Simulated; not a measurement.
The calculation used DFT PBE, scalar-relativistic, plane waves, PAW. All cells share a 420 eV cutoff and Γ-centred k meshes spaced at most about 0.3 Å⁻¹ (2π included). No spin polarisation.

Temperature and zero-point effects are left out.

Two forms of BeZn₃Te₄ were relaxed alike.

A.

```
CELL_PARAMETERS angstrom
-3.02502 3.02502 6.03793
3.02502 -3.02502 6.03793
3.02502 3.02502 -6.03793
ATOMIC_POSITIONS crystal
Be 0.50000 0.50000 0.00000
Zn 0.00000 0.00000 0.00000
Zn 0.25000 0.75000 0.50000
Zn 0.75000 0.25000 0.50000
Te 0.85449 0.85449 0.47071
Te 0.38377 0.38377 0.52929
Te 0.14551 0.61623 0.00000
Te 0.61623 0.14551 0.00000
```

B.

```
CELL_PARAMETERS angstrom
4.26973 0.00000 0.00000
0.00000 4.26973 0.00000
0.00000 0.00000 12.16196
ATOMIC_POSITIONS crystal
Be 0.50000 0.50000 0.00000
Zn 0.00000 0.00000 0.24016
Zn 0.50000 0.50000 0.50000
Zn 0.00000 0.00000 0.75984
Te 0.50000 0.00000 0.37001
Te 0.00000 0.50000 0.62999
Te 0.50000 0.00000 0.89086
Te 0.00000 0.50000 0.10914
```

Task: Which form is favoured at zero pressure, and by what margin per atom?

Result: A is lower, by 11 meV/atom. A has Be and Zn ordered on zinc blende sites, space group I-42m (No. 121), 27.6 Å³/atom and a gap of 1.61 eV on its mesh; B has Be and Zn ordered on zinc blende sites, space group P-4m2 (No. 115), 27.7 Å³/atom and a gap of 1.51 eV. Counting Te atoms around Be and Zn (those within 1.25 times the shortest such distance or 1.15 times the sum of covalent radii, 1.27 where that leaves under three), A and B both have Be 4, Zn 4. Both come from invented guesses. Shaken at random and relaxed again, B came back.

Spin–orbit coupling, which can matter for Te, is left out. Kohn–Sham gaps at this level usually fall short of measured ones. The missing spin–orbit coupling can work the other way here. Cells without such a test can be saddle points.
